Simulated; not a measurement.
A generator proposed this cell of Rb2HgBr3.

```yaml
crystal:
  lattice:
    - [7.50156, 0.00000, 0.00000]
    - [-3.75078, 6.49654, 0.00000]
    - [0.00000, 0.00000, 4.05955]
  atoms:
    - { symbol: Rb, position: [0.33333, 0.66667, 0.00000] }
    - { symbol: Rb, position: [0.66667, 0.33333, 0.00000] }
    - { symbol: Hg, position: [0.00000, 0.00000, 0.00000] }
    - { symbol: Br, position: [0.50000, 0.00000, 0.50000] }
    - { symbol: Br, position: [0.50000, 0.50000, 0.50000] }
    - { symbol: Br, position: [0.00000, 0.50000, 0.50000] }
```

Level of theory: DFT PBE, scalar-relativistic, plane waves, PAW. Settings: cutoff 420 eV, Γ-centred mesh 3×3×4 on the computed 6-atom cell, Gaussian smearing of 0.10 eV; no spin polarisation.

The zero of energy is the elements' standard structures at the same level; no fitted shifts are applied. The references include crystalline Br and crystalline Hg.

Task: Estimate its pressure, forces and energy as it stands.

Result: The pressure is 9.4 GPa (the mean over three directions, positive in compression), the largest force is 0.00 eV/Å (symmetry fixes the atoms), and the energy is −0.61 eV/atom against the elements. The shortest distance is 2.97 Å.

Task: How much does it gain on relaxing, and where does it end?

Result: Relaxing gains about 0.36 eV/atom (the start's value is from the coarse mesh, so the gain is rough) in 15 ionic steps and ends at −0.98 eV/atom on the finer mesh. The symmetry stays P6/mmm (No. 191). The volume per atom grows by 53.0 %, from 33.0 to 50.4 Å³. The shortest distance goes from 2.97 Å (Rb–Br) to 3.47 Å (Rb–Br). Conventional cell: a = 8.403 Å, c = 4.949 Å. Rb has 6 Br at 3.47 Å, 3 Hg at 4.85 Å and 5 Rb at 4.85–4.95 Å; Hg is surrounded by 6 Rb at 4.85 Å, 12 Br at 4.88 Å and 2 Hg at 4.95 Å; Br has 4 Rb at 3.47 Å, 4 Br at 4.20 Å and 4 Hg at 4.88 Å.

The last run used a 6×6×8 mesh (in the run's order of axes) for its 6-atom cell and Gaussian smearing of 0.10 eV. These runs have no spin–orbit coupling, which can matter for Hg. An odd number of electrons in the primitive cell allows no gap without spin; a larger cell or a magnetic state could open one. The cell is a metal run without spin; a magnetic state may lie lower. The reference form of Br is held partly by dispersion forces, which this level lacks. The relaxation can't lower the symmetry of the start. A structure relaxed within its symmetry needn't be a true minimum.

Wall-clock times with 6 atoms in the input, where recorded: PBE single point, 5.8 s; PBE cell relaxation (2 runs), 43 s to 2.7 min each. They ran on one thread of Arm Neoverse V1. Launch command: `dft run input.yaml --threads 1 --pin off --max-ram 2048MiB --backend cpu --events-out ev --progress --plain --runs-dir out`. This isn't a like-for-like benchmark. The hosts were shared with other jobs. The program was a development build.
